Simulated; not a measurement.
Zincblende InSb, relaxed with r2SCAN in a PAW code: space group F-43m (No. 216), cubic; conventional cell a = 6.559 Å, 35.27 Å³ an atom. In has 4 Sb at 2.84 Å; Sb has 4 In at 2.84 Å. The cell was then strained (x, y and z are the cube axes), with the atoms relaxed again; stress is positive in compression. Calculated for a static, non-magnetic cell.

- Uniaxial -1.0 % along z, other directions held: r2SCAN's stress changes by +0.59 GPa along the strain and +0.31 GPa across it.
- Isotropic -1.0 % on every length: the pressure changes by +1.33 GPa.
- Epitaxial strain of -1.0 % in the (001) plane: the free normal strain is +0.97 % and the in-plane stress changes by +0.63 GPa.
- In that film r2SCAN's threefold valence top at Γ splits as 2+1 from the top, by 0.104 eV.
- Uniaxial strain of +1.13 % along [111], atoms relaxed: the xy stress changes by -0.201 GPa.

Problem. Estimate C₁₁, C₁₂ and the bulk modulus from the uniaxial step.

Solution. With compression positive, C₁₁ ≈ −Δσ∥/ε = (-0.59)/(-0.0100) = 59 GPa and C₁₂ ≈ (-0.31)/(-0.0100) = 31 GPa; B = (C₁₁ + 2C₁₂)/3 = 40 GPa. A one-sided step carries third-order terms: it reads high by some per cent.

Problem. What bulk modulus does the isotropic step give?

Solution. Δ ln V = 3 ln(0.9900) = -0.0302, so B ≈ −ΔP/Δ ln V = 44 GPa, against 40 GPa from C₁₁ and C₁₂; one-sided steps of finite size carry third-order terms.

Problem. What do the film's normal strain and stress say about the elastic constants?

Solution. ε⊥/ε∥ = (+0.0097)/(-0.0100) = -0.97, which linear elasticity sets to −2C₁₂/C₁₁ = -1.05 from the uniaxial step. The biaxial modulus is M = −Δσ/ε∥ = 63 GPa (C₁₁ + C₁₂ − 2C₁₂²/C₁₁ = 57 GPa).

Problem. How much elastic energy does the film store, with 35.27 Å³ an atom?

Solution. u = M ε∥² = −Δσ ε∥ = -0.63 × (-0.0100) = 0.0063 GPa, and 1 GPa Å³ is 6.2415 meV: 1.39 meV an atom. The total energies of the two runs differ by 1.29 meV an atom.

Problem. Extract the shear deformation potential b.

Solution. Without spin-orbit coupling the splitting is 3|b| |ε_zz − ε_xx| = 3|b| × 0.0197, so |b| = 0.104/0.0591 = 1.76 eV.

Problem. Estimate C₄₄.

Solution. A strain ε along [111] has ε_xy = ε/3 = +0.00377, an engineering shear of 2ε/3, so C₄₄ ≈ −Δσ_xy/(2ε/3) = 27 GPa, atoms relaxed.

Timing: 5 timed runs behind this (r2SCAN single point; inputs of 2 atoms) needed 2.8 to 11 s of wall time each (median 3.6 s), on 2 to 4 threads of AMD EPYC 7R13 (Zen 3) or Arm Neoverse N1 (where recorded). Launch command of the longest: `dft run input.yaml --threads 2 --pin off --max-ram 2211MiB --backend cpu --events-out ev --progress --plain --runs-dir out`. Some hosts were shared, so the times are rough. The program was a development build.
